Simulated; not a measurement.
Level of theory: DFT PBE, scalar-relativistic, plane waves, PAW, and for the lanthanide a 4f-in-core norm-conserving potential. Settings: cutoff 770 eV, Γ-centred meshes spaced at most about 0.3 Å⁻¹, and about 0.25 Å⁻¹ or finer for metals (2π included), Gaussian smearing. No spin polarisation.

All energies are static (0 K, no zero-point motion).

Question: Order these relaxed structures of Sr4Er by energy, lowest first, with the energy over the lowest of them.
A.

```
Sr Er
1.0
     4.48531    2.58959    4.06882
    -4.48531    2.58959    4.06882
     0.00000   -5.17918    4.06882
Sr Er
4 1
Direct
  0.50000 0.50000 0.00000
  0.00000 0.50000 0.50000
  0.50000 0.00000 0.50000
  0.00000 0.00000 0.00000
  0.50000 0.50000 0.50000
```

B.

```
Sr Er
1.0
     8.01111    0.00000    0.00000
    -4.00555    6.93782    0.00000
     0.00000    0.00000    6.47397
Sr Er
4 1
Direct
  0.50000 0.00000 0.50000
  0.00000 0.50000 0.50000
  0.50000 0.50000 0.50000
  0.00000 0.00000 0.50000
  0.00000 0.00000 0.00000
```

C.

```
Sr Er
1.0
     6.56780    0.00000    0.00000
     0.00000    6.56780    0.00000
     0.00000    0.00000    6.56780
Sr Er
4 1
Direct
  0.29008 0.29008 0.29008
  0.70992 0.70992 0.29008
  0.29008 0.70992 0.70992
  0.70992 0.29008 0.70992
  0.00000 0.00000 0.00000
```

D.

```
Sr Er
1.0
     6.39912    0.00000    0.00000
     0.00000    6.39912    0.00000
     0.00000    0.00000    6.39912
Sr Er
4 1
Direct
  0.50000 0.50000 0.50000
  0.00000 0.50000 0.50000
  0.50000 0.00000 0.50000
  0.50000 0.50000 0.00000
  0.00000 0.00000 0.00000
```

Answer: A (0 meV/atom), C (145 meV/atom), B (338 meV/atom), D (366 meV/atom). Forms: A R-3m; C P-43m; B P6/mmm; D Pm-3m. Counting all near atoms (those within 1.25 times the shortest distance at each site; a plus sign parts nearer from farther groups; a slash parts the counts of unlike sites): A has Sr 2/12+6, Er 6; C has Sr 1+3, Er 4; B has Sr 6/2+6, Er 2; D has Sr 2/6, Er 12+8. All come from invented guesses. Even the lowest of the cells shown lies +0.60 eV/atom against the elements.

The k mesh leaves some 4 meV/atom of noise in the energy of each metallic cell. Cells relaxed within their symmetry can be saddle points. Some types were kept out of the candidates beforehand, so the set may lack a known form.

The lanthanide is trivalent by construction, without f bands, f moments or other valences. The reference runs of the other elements, and any phases without the lanthanide, used 420 eV, which shifts energies against them by under 10 meV/atom. The lanthanide's reference is the lowest of its hcp, dhcp and fcc cells.
